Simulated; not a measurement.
**SrNi2As2 (I4/mmm): equation of state**

One table from this session's results is given with a row withheld; the runs are named, their logs left out.

Method: DFT PBE, scalar-relativistic, plane waves, PAW.

## The starting structure

Symmetry: I4/mmm, No. 139, tetragonal system. Conventional cell: a = 4.152 Å, b = 4.152 Å, c = 10.628 Å, α = 90.00°, β = 90.00°, γ = 90.00°. Around Sr (site symmetry 4/mmm) lie 8 As at 3.30 Å and 8 Ni at 3.37 Å. Ni (site symmetry -4m2) has 4 As at 2.37 Å as nearest neighbours. As (site symmetry 4mm) is surrounded by 4 Ni at 2.37 Å and 4 Sr at 3.30 Å.

Structure file:

```xyz
5
Lattice="-2.0762 2.0762 5.3142 2.0762 -2.0762 5.3142 2.0762 2.0762 -5.3142" Properties=species:S:1:pos:R:3 pbc="T T T"
Sr    0.0000    0.0000    0.0000
Ni    2.0762    0.0000    2.6571
Ni    0.0000    2.0762    2.6571
As    0.0000    0.0000    6.8208
As    0.0000    0.0000    3.8076
```

This cell comes from an earlier session at PBE: 18.327 Å³/atom at 0.00 GPa, on a 14×14×14 mesh.

Volume factors to run: 0.980, 1.020, 0.960, 1.040.

Set-up of the first run:

input.yaml

```yaml
crystal:
  lattice:
    - [-2.0623091942, 2.0623091942, 5.2784900532]
    - [2.0623091942, -2.0623091942, 5.2784900532]
    - [2.0623091942, 2.0623091942, -5.2784900532]
  atoms:
    - { symbol: Sr, position: [0.0, 0.0, 0.0] }
    - { symbol: Ni, position: [0.25, 0.75, 0.5] }
    - { symbol: Ni, position: [0.75, 0.25, 0.5] }
    - { symbol: As, position: [0.6417539046, 0.6417539046, 0.0] }
    - { symbol: As, position: [0.3582460954, 0.3582460954, 0.0] }
basis:
  ecutwfc: 420
  ecutrho_ratio: 4
kpoints:
  mp_grid: { grid: [14, 14, 14] }
hamiltonian:
  xc: pbe
scf:
  occupations: { method: gaussian, width: 0.05 }
output:
  forces: true
  stress: true
  eigenvalues: true
relax:
  f_tol: 0.01
  max_steps: 40
  cell: { stress_tol: 0.1, fix: [volume] }
```

Command:

```sh
dft run input.yaml --threads 2 --pin off --max-ram 5120MiB --backend cpu --events-out ev --progress --plain --runs-dir out
```

Steps of the session up to this table: Volume × 0.980; Scaling the volume by 1.020; At 0.960 of the relaxed volume; Volume × 1.040.

One table of the session follows, with a row left open; its other results are not shown here.

It belongs to the step «The fit». 

| volume (Å³/atom) | energy (meV/atom) | pressure (GPa) |
| --- | --- | --- |
| 17.594 | 4.20 | 2.09 |
| 17.960 | 1.09 | 0.66 |
| 18.327 | 0.00 | 0.00 |
| 18.693 | ? | ? |
| 19.060 | 4.16 | -1.78 |

Q: Estimate the row for volume (Å³/atom) = 18.693 from the others.

Worked estimate for «energy (meV/atom)». A straight line through the neighbours (18.327, 0.00) and (19.060, 4.16) gives 0.00 + (4.16 − 0.00) × (18.693 − 18.327) / (19.060 − 18.327) = 2.08; a parabola fitted to 3 rows on both sides gives 1.02.

The run gave: energy (meV/atom): 1.23; pressure (GPa): -0.86. In «energy (meV/atom)» the line misses by +0.85 and the parabola by -0.21.

Wall times with 5 atoms in the input, where recorded: PBE single point, 3 min; PBE fixed-volume relaxation (4 runs), 2.5 to 5.2 min each. They ran on 2 threads of Arm Neoverse V1. This isn't a like-for-like benchmark. The hosts were shared, and the program was a development build.
